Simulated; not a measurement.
A series in volume per atom on LaMg

Results calculated with an electronic-structure code, not measured. Plane-wave density functional theory, PAW datasets, Gaussian smearing 0.05 eV: one cell with all forces under 0.002 eV/angstrom; stress (xx yy zz yz xz xy) and pressure positive in compression; spin moments; energy counted from the lowest of this functional's runs near zero pressure.

Cell of the first row (space group Pm-3m, No. 221):
```
cell vectors (Å)
   3.9062     0.0000     0.0000
   0.0000     3.9062     0.0000
   0.0000     0.0000     3.9062
atoms (fractions of the cell vectors)
La  0.00000  0.00000  0.00000
Mg  0.50000  0.50000  0.50000
```

Settings of every row: functional rPW86-PBE; exact exchange fraction 0; fraction rule fixed; exchange screening 0 Å⁻¹; dispersion rVV10; spin treatment none; moment partition spheres; spin axis none; wave cutoff 420 eV; k mesh 8x8x8; SCF start atoms; lower state search light; symmetry use detected.

Atom first moment, atom hubbard u: 0 on all atoms.

Limits: no spin-orbit coupling, which matters for these elements.

| row | volume per atom (Å³) | pressure (GPa) | energy above zero pressure cell (meV per atom) |
| --- | --- | --- | --- |
| 1 | 29.801 | 1.59 | 5.82 |
| 2 | 30.422 | ? | ? |
| 3 | 31.043 | 0 | 0 |
| 4 | 31.167 | -0.14 | 0.07 |
| 5 | 31.663 | -0.69 | 1.41 |
| 6 | 32.284 | -1.32 | 5.38 |

Question: what pressure and energy above zero pressure cell should row 2 give?

Worked fit of pressure. Take u = (V_r/V)^(2/3) − 1 with V_r = 31.167 Å³ an atom, which is twice the finite (Eulerian) strain; such expansions in the strain, on which the Birch-Murnaghan equation of state is built, carry the rest volume and the bulk modulus. The shown rows have u = 0.03033, 0.00266, 0, -0.01047, -0.0232. Least squares give pressure = −0.142 + 53.52 × u + 118 × u² GPa; a straight line predicts inner rows, each left out in turn, worse (root mean square 0.041 against 0.0023 GPa). All shown rows lie on it to the printed digit. The pressure vanishes at u = 0.0026, or V = 31.04 Å³ an atom, and there the bulk modulus at fixed shape and fractions is B = −V dP/dV = (2/3)(1 + u) dP/du = 36.2 GPa. The withheld row has u = 0.01626, so the fit gives −0.142 + 53.52 × (0.01626) + 118 × (0.01626)² = 0.76 GPa.

The calculation gave 0.76 GPa. The fit meets it to the printed digit.

Worked fit of energy above zero pressure cell. Take u = (V_r/V)^(2/3) − 1 with V_r = 31.167 Å³ an atom, which is twice the finite (Eulerian) strain; such expansions in the strain, on which the Birch-Murnaghan equation of state is built, carry the rest volume and the bulk modulus. The shown rows have u = 0.03033, 0.00266, 0, -0.01047, -0.0232. Least squares give energy above zero pressure cell = 0.067 − 47.44 × u + 7820 × u² meV per atom; a straight line predicts inner rows, each left out in turn, worse (root mean square 2.7 against 0.01 meV per atom). The rows lie off it by 0.00, 0.00, 0.00, -0.01, 0.00. Its lowest point lies at u = 0.0030, or V = 31.03 Å³ an atom, and the curvature there gives the bulk modulus at fixed shape and fractions, B = (4/9)(1 + u)² E″(u)/V = 36.1 GPa. The withheld row has u = 0.01626, so the fit gives 0.067 − 47.44 × (0.01626) + 7820 × (0.01626)² = 1.36 meV per atom.

The calculation gave 1.38 meV per atom. The fit lies 0.02 meV per atom (1.4 % of the value, 0.34 % of the column's range) below it; its largest miss of a shown row is 0.01 meV per atom.

Cost: 6 timed runs behind this (inputs of 2 atoms) needed 1 to 1.1 s of wall time each (median 1.1 s), on 4 threads of Arm Neoverse V1. Launch command: `dft run input.yaml --threads 4 --pin off --max-ram 6144MiB --backend cpu --events-out ev --progress --plain --runs-dir out`. The hosts were shared with other jobs. The program was a development build.
